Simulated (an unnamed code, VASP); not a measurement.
**Two plane-wave programs on Ni**

INCAR

```
PREC = Accurate
ENCUT = 520
EDIFF = 1E-6
ISMEAR = -1
SIGMA = 0.1
LREAL = False
LASPH = True
NELM = 60
ALGO = Normal
ISIF = 2
LWAVE = False
LCHARG = False
GGA = PS
NBANDS = 17
```

KPOINTS

```
regular mesh
0
Gamma
  17 17 9
```

POSCAR

```
Ni
1.0
    2.5375380778      0.0000000000      0.0000000000
   -1.2687690389      2.1975724384      0.0000000000
    0.0000000000      0.0000000000      4.1722003425
Ni
2
Direct
    0.3333333333      0.6666666667      0.2500000000
    0.6666666667      0.3333333333      0.7500000000
```

Input for the unnamed code:

```yaml
crystal:
  lattice:
    - [2.5375380778, 0.0, 0.0]
    - [-1.2687690389, 2.1975724384, 0.0]
    - [0.0, 0.0, 4.1722003425]
  atoms:
    - { symbol: Ni, position: [0.3333333333, 0.6666666667, 0.25] }
    - { symbol: Ni, position: [0.6666666667, 0.3333333333, 0.75] }
hamiltonian:
  xc: pbesol
  pseudopotentials:
    kind: paw
    paw:
      Ni: "pseudopotentials/Ni.paw"
basis:
  ecutwfc: 420
  fft_grid_basis: typed
kpoints:
  mp_grid: { grid: [17, 17, 9], shift: [0, 0, 0] }
magnetization:
  spin_polarized: false
scf:
  occupations: { method: fermi_dirac, width: 0.1 }
  lower_state_search: "off"
output:
  stress: true
```

Alike in both runs: task single point; functional PBEsol; k mesh 17 × 17 × 9; occupations fermi-dirac, width 0.1 eV; no spin polarisation.

|  | VASP | unnamed code |
| --- | --- | --- |
| version | VASP 6.6.1 | unnamed code |
| potentials or method | VASP PAW PBE potentials, release 64 (Ni) | plane waves (420 eV) with PAW, scalar-relativistic |
| plane-wave cutoff (eV) | 520 | 420 |
| valence electrons in the cell | 20 | 36 |

```csv
,VASP,unnamed code,unnamed code less VASP
pressure (GPa),-19.4,-19.8,-0.34
largest component of the traceless stress (GPa),0.08,0.03,-0.053
```

With one functional, cell and mesh, what is left measures potentials, basis and numerics. The two sets of potentials don't hold the same shells in valence. The unnamed code warned: «pseudo_functional_mismatch».

Caveats: so large a pressure means that the cell lies far from this level's equilibrium, or that cutoff or potentials fall short (VASP); the potentials were made for another functional, which shifts forces and pressure (VASP); the run has no spin polarisation. Spin polarisation is off, so any magnetic state and its effect on volume and gap are missing.
